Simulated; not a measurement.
Theory: DFT PBE, scalar-relativistic, plane waves, PAW. Settings: cutoff 420 eV, Γ-centred meshes spaced at most about 0.3 Å⁻¹, and about 0.25 Å⁻¹ or finer for metals (2π included), Gaussian smearing. No spin polarisation.

Each guess is relaxed in cell and atoms at zero pressure, on a coarse mesh first where it starts far from rest and then on a converged one. The steps can't lower the symmetry of the start, but it can rise. Energies are static (0 K, no zero-point motion).

Two unrelaxed guesses for Ta₂AlF₃:

Guess 1.

```
CELL_PARAMETERS angstrom
4.01020 0.00000 0.00000
0.00000 4.01020 0.00000
0.00000 0.00000 6.19964
ATOMIC_POSITIONS crystal
Ta 0.50000 0.50000 0.00000
Ta 0.00000 0.00000 0.50000
Al 0.00000 0.00000 0.00000
F 0.00000 0.00000 0.71388
F 0.00000 0.00000 0.28612
F 0.50000 0.50000 0.50000
```

Guess 2.

```
CELL_PARAMETERS angstrom
2.54807 1.47113 3.74622
-2.54807 1.47113 3.74622
0.00000 -2.94225 3.74622
ATOMIC_POSITIONS crystal
Ta 0.87205 0.87205 0.87205
Ta 0.12795 0.12795 0.12795
Al 0.50000 0.50000 0.50000
F 0.50000 0.50000 0.00000
F 0.00000 0.50000 0.50000
F 0.50000 0.00000 0.50000
```

Task: Where do they end, and which end is lower?

Result: Guess 2 ends lower, by 0.55 eV/atom. Guess 1: P4/mmm at 16.6 Å³/atom → P4/mmm at 25.7 Å³/atom; Guess 2: R-3m at 14.0 Å³/atom → R-3m at 15.3 Å³/atom. Counting F atoms around Al and Ta (those within 1.25 times the shortest such distance or 1.15 times the sum of covalent radii; a plus sign parts nearer from farther groups; the shortest distance is added where it is long for a bond; a slash parts the counts of unlike sites), the end of guess 1 has Ta 2+4/8+2 from 5.0 Å, Al 2 from 4.3 Å and the end of guess 2 has Ta 3, Al 6 from 2.7 Å. End of guess 1. Conventional cell: a = 3.545 Å, c = 12.277 Å. Around Ta on its first site lie 4 Al at 2.51 Å; Al is surrounded by 4 Ta at 2.51 Å; F on a site of symmetry 4mm is surrounded by 1 Ta at 1.87 Å; 2 more sites not described. End of guess 2. Conventional cell: a = 4.710 Å, c = 14.296 Å. Ta has 3 F at 2.11 Å, 3 Al at 2.82 Å and 3 Ta at 3.12 Å; around Al lie 6 F at 2.74 Å and 6 Ta at 2.82 Å; F has 2 Ta at 2.11 Å, 4 F at 2.36 Å and 2 Al at 2.74 Å.

Ends held by symmetry can be saddle points. No dispersion correction is applied, so the spacing and binding between layers, chains or molecules are poorly described (P4/mmm), and this can change margins and order among such cells. These runs have no spin–orbit coupling, which can matter for Ta.
